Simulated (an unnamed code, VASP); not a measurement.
**CuO in VASP and in the unnamed code**

```
Cu O
1.0
     3.17953    0.00000    0.00000
    -1.58977    2.75356    0.00000
     0.00000    0.00000    4.43149
Cu O
2 2
Direct
  0.00000 0.00000 0.00000
  0.00000 0.00000 0.50000
  0.33333 0.66667 0.25000
  0.66667 0.33333 0.75000
```

Measurements of this composition are mostly on another form, of space group No. 15.

Alike in both runs: functional LDA; k mesh 10 × 10 × 6; occupations fermi-dirac, width 0.05 eV; no spin polarisation; Hubbard terms Cu d U = 6.0 eV.

|  | VASP | unnamed code |
| --- | --- | --- |
| version | VASP 6.6.1 | unnamed code |
| potentials or method | VASP PAW LDA potentials, release 64 (Cu, O) | unnamed-code PAW |
| plane-wave cutoff (eV) | 520 | 420 |
| valence electrons in the cell | 34 | 50 |
| task | single point | projected density of states |

The unnamed code gave:

| Item | Value |
| --- | --- |
| gap on the k mesh at the Fermi level (eV) | none |
| pressure (GPa) | -6.5 |
| largest component of the traceless stress (GPa) | 26.13 |

Q: Which values does VASP return?

A: gap on the k mesh at the Fermi level (eV): none; pressure (GPa): -15.6; largest component of the traceless stress (GPa): 25.74.

The programs project onto different local orbitals, so the same U acts differently. A gap of «none» marks a metal or a gap that the smearing closes. The two sets of potentials don't hold the same shells in valence.

Caveats: the run has no spin polarisation; U without spin polarisation on a metal has little footing; the pressure holds a Pulay correction of +1.0 GPa for the finite cutoff (unnamed code); the PAW data sets come from PBE, with cores solved anew for the run's functional, which leaves a small shift of forces and pressure (unnamed code); the density of states is complete only up to the lowest level of the last band computed (unnamed code).

Time and hardware:

|  | VASP | unnamed code |
| --- | --- | --- |
| wall time | not given | 6.8 s |
| run on | 1 core | 2 threads |
| processor | Intel Xeon 6975P-C (Granite Rapids) | Arm Neoverse V2 |
| launch command | `mpirun -np 1 vasp_std > vasp.out` | `dft run input.yaml --threads 2 --pin off --max-ram 5632MiB --backend cpu --events-out ev --progress --plain --runs-dir out` |

Each time is that of a single run on a shared host, so it is rough. A run may also have computed things that aren't shown. The unnamed code was a development build. These times show the scale of the cost.
